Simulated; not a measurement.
Structure relaxation of PdAu

All numbers below come from DFT PBE, scalar-relativistic, plane waves, PAW. Cutoff 420 eV, Γ-centred k mesh, Gaussian smearing, no spin polarisation in the final step.

The start puts PdAu on the NaTl (B32) structure type (Fd-3m, No. 227), with Pd in place of Na, Au in place of Tl, at a guessed volume.

```
Pd Au
1.0
     0.00000    3.23092    3.23092
     3.23092    0.00000    3.23092
     3.23092    3.23092    0.00000
Pd Au
2 2
Direct
  0.50000 0.50000 0.50000
  0.75000 0.75000 0.75000
  0.00000 0.00000 0.00000
  0.25000 0.25000 0.25000
```

Cell and atoms relax at zero pressure; the relaxation can't lower the symmetry of the start.

Formation energies are uncorrected and refer to the elements' standard structures at the same level.

**Question.** Which crystal results?

**Answer.** It keeps Fd-3m (No. 227). The result has the NaTl (B32) structure. Conventional cell: a = 6.446 Å. Pd is coordinated by 4 Au at 2.79 Å, 4 Pd at 2.79 Å and 6 Au at 3.22 Å; around Au lie 4 Au at 2.79 Å, 4 Pd at 2.79 Å and 6 Pd at 3.22 Å.

```
Pd Au
1.0
     0.00000    3.22308    3.22308
     3.22308    0.00000    3.22308
     3.22308    3.22308    0.00000
Pd Au
2 2
Direct
  0.00000 0.00000 0.00000
  0.25000 0.25000 0.25000
  0.50000 0.50000 0.50000
  0.75000 0.75000 0.75000
```

**Question.** What are its volume, energy, density and gap?

**Answer.** The volume per atom is 16.74 Å³, the density is 15.05 g/cm³ and the energy over the elements is -0.03 eV/atom. The gap on the 12×12×12 mesh is 0 eV (a metal).

The final run used a 12×12×12 mesh on its 4-atom cell and 0.10 eV smearing. The k mesh leaves about 4 meV/atom of noise in metals. Spin–orbit coupling is left out. A structure relaxed within its symmetry needn't be a true minimum.

Cost: 2 runs of about 0.65 core-minutes in all, on Intel Xeon Platinum 8375C (Ice Lake) (shared hosts).